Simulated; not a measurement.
# InTe₄, before and after

The guess for InTe₄ was proposed by analogy with related compounds (P4/mcc, No. 124). Its size is a guess.

start:

Space group P4/mcc (No. 124). a = 6.650 Å, b = 6.650 Å, c = 7.050 Å, α = 90.00°, β = 90.00°, γ = 90.00°
```csv
atom,site,symmetry,x,y,z
In,2a,422,0.0000,0.0000,0.7500
Te,8m,m..,0.8570,0.3270,0.5000
```

Level of theory: DFT PBE, scalar-relativistic, plane waves, PAW. Cutoff 420 eV, Gaussian smearing, Γ-centred meshes. Cell and atoms relax first on a coarse mesh, the cell is then made exact in the group found at 0.06 to 0.08 Å, and last on a converged mesh; the steps can't lower the symmetry of their start. No spin polarisation.

end:

Space group P4/mcc (No. 124). a = 6.333 Å, b = 6.333 Å, c = 8.221 Å, α = 90.00°, β = 90.00°, γ = 90.00°
| atom | site | symmetry | x | y | z |
| --- | --- | --- | --- | --- | --- |
| In | 2a | 422 | 0.0000 | 0.0000 | 0.7500 |
| Te | 8m | m.. | 0.8126 | 0.3580 | 0.5000 |

The symmetry stays P4/mcc (No. 124). The volume per atom grows by 5.7 %, from 31.2 to 33.0 Å³. The shortest distance goes from 2.96 Å (In–Te) to 2.98 Å (Te–Te). The ratio c/a of the conventional cell changes by a factor of 1.22.

```yaml
Volume_per_atom: 32.97 Å³
Density: 6.30 g/cm³
Energy_over_the_elements: 0.00 eV/atom
Gap_on_the_6×6×4_mesh_of_the_10-atom_cell: 0 eV (a metal)
```

The zero of energy is the elements' standard structures at the same level; no fitted shifts are applied. The formation energy is too near zero to say whether this cell lies below the elements.

The last run used Gaussian smearing of 0.10 eV. The k mesh leaves some 4 meV/atom of noise in the energy of each metallic cell. Spin–orbit coupling, which can matter for Te, is left out. The reference form of Te is held partly by dispersion forces, which this level lacks. Symmetry constrained the relaxation, so the result can be a saddle point. Another cell of the same search, in R-3m, lies 79 meV/atom lower, so this cell isn't the stable form at this level.

Run times: 3 of the runs behind this (PBE cell relaxation; inputs of 5 to 10 atoms) needed 77 s to 11 min of wall time each, on one thread of Intel Xeon at 2.7 GHz. Launch command: `dft run input.yaml --threads 1 --pin off --max-ram 2560MiB --backend cpu --events-out ev --progress --plain --runs-dir out`. The hosts were shared with other jobs. The program was a development build.
